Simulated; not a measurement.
BiTeI as a Janus 2H monolayer was relaxed with 5 functionals, cell and atoms free, the symmetry of the start kept (meshes: PBE 12×12×1, r2SCAN 6×6×1, PBEsol 6×6×1, LDA 6×6×1, HSE06 6×6×1). (Calculated; spin-unpolarised; the phase may be known or hypothetical.)

The HSE06 result:
```cif
data_structure
_symmetry_space_group_name_H-M 'P 1'
_symmetry_Int_Tables_number 1
_cell_length_a 4.2642
_cell_length_b 4.2642
_cell_length_c 31.3166
_cell_angle_alpha 90.000
_cell_angle_beta 90.000
_cell_angle_gamma 120.000
_cell_volume 493.16
loop_
_atom_site_label
_atom_site_type_symbol
_atom_site_fract_x
_atom_site_fract_y
_atom_site_fract_z
_atom_site_occupancy
Bi1 Bi 0.33333 0.66667 0.29184 1
Te1 Te 0.66667 0.33333 0.34919 1
I1 I 0.66667 0.33333 0.22113 1
```
Periodic in the plane only; c spans the vacuum.

In-plane lattice: a = 4.264 Å, b = 4.264 Å, γ = 120.0°; thickness between the outer nuclei 4.01 Å. Bi has 3 Te at 3.05 Å and 3 I at 3.31 Å; Te has 3 Bi at 3.05 Å; I has 3 Bi at 3.31 Å.

Problem. How does the cell change with PBEsol?

Solution. a = 4.201 Å; the area differs by -2.9 % from HSE06's. Bi is surrounded by 3 Te at 3.04 Å and 3 I at 3.28 Å; Te is surrounded by 3 Bi at 3.04 Å; I is surrounded by 3 Bi at 3.28 Å.

Problem. How does the cell change with LDA?

Solution. a = 4.152 Å; the area differs by -5.2 % from HSE06's. Bi has 3 Te at 3.01 Å and 3 I at 3.25 Å; Te has 3 Bi at 3.01 Å; I has 3 Bi at 3.25 Å.

Problem. Held at the r2SCAN cell, what mean stress do LDA and PBE find, and does its sign point to their own minimum?

Solution. Yes. LDA -1.70 N/m, and its relaxed area is -5.8 % from r2SCAN's; PBE +0.39 N/m, and its relaxed area is +1.0 % from r2SCAN's. Compression counts positive, so a positive stress asks for a larger cell.

Wall time of the runs with 3 atoms in the input: LDA single point, 6.8 s; PBE band structure, 8.9 s; LDA relaxation, 10 s; PBEsol relaxation, 11 s; r2SCAN relaxation, 28 s; PBE relaxation, 45 s; HSE06 relaxation, 8.8 min. They ran on 4 threads of Intel Xeon Platinum 8488C (Sapphire Rapids). Launch command: `dft run input.yaml --threads 4 --pin off --max-ram 5529MiB --backend cpu --events-out ev --progress --plain --runs-dir out`. This isn't a like-for-like benchmark. The hosts were shared, so the times are rough. The program was a development build.
